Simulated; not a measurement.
**Structures of Hf₂InC: which is lowest?**

Plane-wave DFT with scalar-relativistic PAW potentials, cutoff 420 eV, Γ-centred meshes chosen by cell and gap, Gaussian smearing with energies taken to zero width. Every cell was relaxed (cell and atoms) in a run of its own, within the symmetry of its start. Functional: PBE.

Relaxed structures (starts from databases or built by putting these elements on another compound's sites):
A. R-3m, 4 atoms in the computed cell, a = 3.327 Å, c = 22.311 Å; sites (symmetry × multiplicity) Hf 3m × 6, In -3m × 3, C -3m × 3; start: built
B. Cmcm, 8 atoms in the computed cell, a = 4.571 Å, b = 16.601 Å, c = 3.928 Å; sites (symmetry × multiplicity) Hf m2m × 4 + m2m × 4, In m2m × 4, C m2m × 4; start: built

Q: Rank them by energy. Could pressure change the order?

A:
| structure | group | E − E(lowest) (meV/atom) | V (Å³/atom) | gap on mesh (eV) |
| --- | --- | --- | --- | --- |
| A | R-3m | 0.0 | 17.83 | 0.00 |
| B | Cmcm | 307 | 18.63 | 0.00 |

A is lowest, 307 meV/atom under B. The lowest is also the densest of these, so pressure wouldn't bring one of the others in at first order. Other structures may lie lower than all of these, and vibrations aren't counted.

Spin-orbit coupling is left out, which matters for the bands of heavy elements.

Run times: of two timed runs behind this (PBE cell relaxation; inputs of 4 to 8 atoms), the shorter took 7.9 min of wall time and the longer 13 min, on one thread of Arm Neoverse V1. Launch command: `dft run input.yaml --threads 1 --pin off --max-ram 2560MiB --backend cpu --events-out ev --progress --plain --runs-dir out`. The hosts were shared, and the program was a development build.
